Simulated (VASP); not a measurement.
# OC3ClH7 in VASP: settings compared, part 2 of 2

VASP 6.6.1. The steps go on from the part before.

## (3) Single point, PBE

INCAR

```
SYSTEM = H7C3ClO
PREC = Accurate
ENCUT = 400
EDIFF = 1E-6
ISMEAR = 0
SIGMA = 0.01
LREAL = .False.
LASPH = .True.
NELM = 60
ALGO = Normal
ISIF = 2
LWAVE = .False.
LCHARG = .False.
GGA = PE
NBANDS = 28
ISYM = 0
```

KPOINTS

```
Automatic mesh
0
Gamma
  1 1 1
  0 0 0
```

POSCAR

```
H7C3ClO                                 
1.0
   15.1893732381      0.0000000000      0.0000000000
    0.0000000000     15.6893732381      0.0000000000
    0.0000000000      0.0000000000     16.1893732381
  O               C               Cl              H             
     1     3     1     7
Selective dynamics
Direct
     0.5646973735000032    0.6235944533000009    0.5528893091999976   F   F   F
     0.5546889201059428    0.5520309513521071    0.4989911428645130   T   T   T
     0.4740696593488621    0.4980520897367299    0.5204663105589873   T   T   T
     0.4681827147223500    0.4192145129417857    0.4663769727618520   T   T   T
     0.3721814391908759    0.3565574911293110    0.4891907142427473   T   T   T
     0.5120936296865722    0.6587455212833198    0.5482471309599912   T   T   T
     0.6153691892058428    0.5144989022177571    0.5067049120024490   T   T   T
     0.5516403067209841    0.5728775359054341    0.4337011253708735   T   T   T
     0.4139607955162871    0.5366149399245521    0.5125369624175796   T   T   T
     0.4776527003228587    0.4796495727874601    0.5859709211798699   T   T   T
     0.4638912046324695    0.4357186460514103    0.4005996382724356   T   T   T
     0.5250459872258778    0.3771000384460817    0.4756496222789706   T   T   T
```

Potentials or basis: VASP PAW PBE potentials, release 64 (O, C, Cl, H).

Run with:

```sh
$ cat potpaw_PBE.64/O/POTCAR potpaw_PBE.64/C/POTCAR potpaw_PBE.64/Cl/POTCAR potpaw_PBE.64/H/POTCAR > POTCAR
$ mpirun -np 4 vasp_gam > vasp.out
```

OUTCAR:

```text
SYSTEM = H7C3ClO
   PREC = Accurate
   ENCUT = 400
   EDIFF = 1E-6
   ISMEAR = 0
   LREAL = .False.
   LASPH = .True.
   NELM = 60
   ISIF = 2
   GGA = PE
   ISYM = 0

 ion  position               nearest neighbor table
   1  0.565  0.624  0.553-   6 0.97   2 1.43
   2  0.555  0.552  0.499-   7 1.10   8 1.11   1 1.43   3 1.53
   3  0.474  0.498  0.520-  10 1.10   9 1.10   4 1.52   2 1.53
   4  0.468  0.419  0.466-  12 1.10  11 1.10   3 1.52   5 1.80
   5  0.372  0.357  0.489-   4 1.80
   6  0.512  0.659  0.548-   1 0.97
   7  0.615  0.514  0.507-   2 1.10
   8  0.552  0.573  0.434-   2 1.11
   9  0.414  0.537  0.513-   3 1.10
  10  0.478  0.480  0.586-   3 1.10
  11  0.464  0.436  0.401-   4 1.10
  12  0.525  0.377  0.476-   4 1.10

IMPORTANT INFORMATION: All symmetrisations will be switched off!
NOSYMM: (Re-)initialisation of all symmetry stuff for point group C_1.

----------------------------------------------------------------------------------------

[... 173 lines left out ...]
     27       0.8727      0.00000
     28       0.9430      0.00000

------------------------ aborting loop because EDIFF is reached ----------------------------------------

  FORCE on cell =-STRESS in cart. coord.  units (eV):
  Direction    XX          YY          ZZ          XY          YZ          ZX
  --------------------------------------------------------------------------------------
  -------------------------------------------------------------------------------------
  Total       -1.4101174     -1.2380356     -1.4341635     -0.0001655      0.1718207     -0.0035481
  in kB       -0.5855856     -0.5141244     -0.5955713     -0.0000687      0.0713527     -0.0014734
  external PRESSURE =      -0.5650938 kB  Pullay stress =       0.0000000 kB

 VOLUME and BASIS-vectors are now :
 -----------------------------------------------------------------------------
  energy-cutoff  :      400.00
  volume of cell :     3858.12
      direct lattice vectors                 reciprocal lattice vectors
    15.189373238  0.000000000  0.000000000     0.065835501  0.000000000  0.000000000
     0.000000000 15.689373238  0.000000000     0.000000000  0.063737409  0.000000000
     0.000000000  0.000000000 16.189373238     0.000000000  0.000000000  0.061768914

 POSITION                                       TOTAL-FORCE (eV/Angst)
 -----------------------------------------------------------------------------------
      8.57740      9.78381      8.95093         0.004367      0.021305      0.005925
      8.42538      8.66102      8.07835         0.001369      0.010747      0.009152
      7.20082      7.81413      8.42602        -0.006477      0.004263      0.013476
      7.11140      6.57721      7.55035         0.005246     -0.008850      0.002275
      5.65320      5.59416      7.91969        -0.014080     -0.005349      0.006577
      7.77838     10.33530      8.87578         0.012047      0.023736      0.005401
      9.34707      8.07217      8.20323         0.009607      0.006435     -0.012171
      8.37907      8.98809      7.02135         0.013304     -0.010736     -0.004777
      6.28781      8.41915      8.29765        -0.023322     -0.001141      0.003147
      7.25525      7.52540      9.48650        -0.012288     -0.016505      0.002441
      7.04622      6.83615      6.48546         0.000818     -0.005101     -0.019102
      7.97512      5.91646      7.70047         0.009411     -0.018803     -0.012343
 -----------------------------------------------------------------------------------
    total drift:                                0.000437     -0.000616      0.000296

  FREE ENERGIE OF THE ION-ELECTRON SYSTEM (eV)
  ---------------------------------------------------
  free  energy   TOTEN  =       -61.9104814823 eV

  energy  without entropy=      -61.9104814823  energy(sigma->0) =      -61.91048148
```

stdout:

```text
POSCAR found type information on POSCAR O C ClH
 POSCAR found :  4 types and      12 ions
 scaLAPACK will be used
 LDA part: xc-table for (Slater+PW92), standard interpolation
 POSCAR, INCAR and KPOINTS ok, starting setup
 FFT: planning ... GRIDC
 FFT: planning ... GRID_SOFT
 FFT: planning ... GRID
 WAVECAR not read
 entering main loop
```

Wall time 86 s (4 MPI ranks of Intel Xeon 6975P-C (Granite Rapids), shared host); peak memory 0.67 GiB.

Results:

* Free energy: -61.9105 eV
* Largest force: 0.027 eV/Å
* Gap between the frontier levels: 5.60 eV

Forces in eV/Å, atoms in the order of the input:
```
O    0.004  0.021  0.006
C    0.001  0.011  0.009
C   -0.006  0.004  0.013
C    0.005 -0.009  0.002
Cl  -0.014 -0.005  0.007
H    0.012  0.024  0.005
H    0.010  0.006 -0.012
H    0.013 -0.011 -0.005
H   -0.023 -0.001  0.003
H   -0.012 -0.017  0.002
H    0.001 -0.005 -0.019
H    0.009 -0.019 -0.012
```

Caveat: the cutoff is under 1.25 times the usual one of these potentials, so pressure, stress and relaxed cells hold a basis-set (Pulay) error. Expect the measured gap to be larger: semilocal functionals such as PBE lack the derivative discontinuity.

## (4) Single point, RPBE

Changes to INCAR since step 3:

```diff
@@ -13,3 +13,3 @@
 LCHARG = .False.
-GGA = PE
+GGA = RP
 NBANDS = 28
```

KPOINTS is that of step 3.

POSCAR is that of step 3.

Run with:

```sh
$ cat potpaw_PBE.64/O/POTCAR potpaw_PBE.64/C/POTCAR potpaw_PBE.64/Cl/POTCAR potpaw_PBE.64/H/POTCAR > POTCAR
$ mpirun -np 4 vasp_gam > vasp.out
```

It took 79 s on 4 MPI ranks of Intel Xeon 6975P-C (Granite Rapids), shared host; peak memory 0.68 GiB.

It converged, with:

```yaml
Free_energy: -60.8987 eV
Largest_force: 0.318 eV/Å
Gap_between_the_frontier_levels: 5.52 eV
```

Forces on the atoms (eV/Å):
```
O    0.067  0.257  0.174
C    0.123 -0.029 -0.148
C   -0.134  0.050  0.152
C    0.076 -0.112 -0.128
Cl  -0.182 -0.145  0.030
H    0.011  0.033  0.004
H    0.046 -0.003 -0.011
H    0.021  0.005 -0.042
H   -0.047  0.016  0.006
H   -0.016 -0.022  0.031
H    0.002 -0.007 -0.052
H    0.034 -0.042 -0.017
```

Levels at points of the mesh, in eV from the valence-band top:
```csv
k point,band 13,band 14,band 15,band 16,band 17,band 18,band 19,band 20
"(0.00, 0.00, 0.00)",-1.64,-0.74,-0.61,0.00,5.52,5.65,6.06,6.31
```

Caveat: the cutoff is under 1.25 times the usual one of these potentials, so pressure, stress and relaxed cells hold a basis-set (Pulay) error; the PAW data sets were made with another functional, which shifts forces and pressure a little. Expect the measured gap to be larger: semilocal functionals such as RPBE lack the derivative discontinuity.

## (5) The runs side by side

| task | level | cell | atoms held fixed (from 0) | gap on the mesh (eV) | largest force (eV/Å) |
| --- | --- | --- | --- | --- | --- |
| relaxation of the atoms | PBE+D3(BJ) | atoms relaxed | [0] | 5.60 | - |
| single point | PBE | as given | - | 5.60 | 0.03 |
| single point | RPBE | as given | - | 5.52 | 0.32 |

Alike in all rows: potentials or basis VASP PAW PBE potentials, release 64 (O, C, Cl, H); no spin polarisation; k mesh 1 × 1 × 1; cutoff (eV) 400; smearing gaussian 0.01 eV.

Caveats: the cutoff is under 1.25 times the usual one of these potentials, so pressure, stress and relaxed cells hold a basis-set (Pulay) error; the PAW data sets were made with another functional, which shifts forces and pressure a little (some runs).

Absolute energies hang on the potentials; compare differences alone.
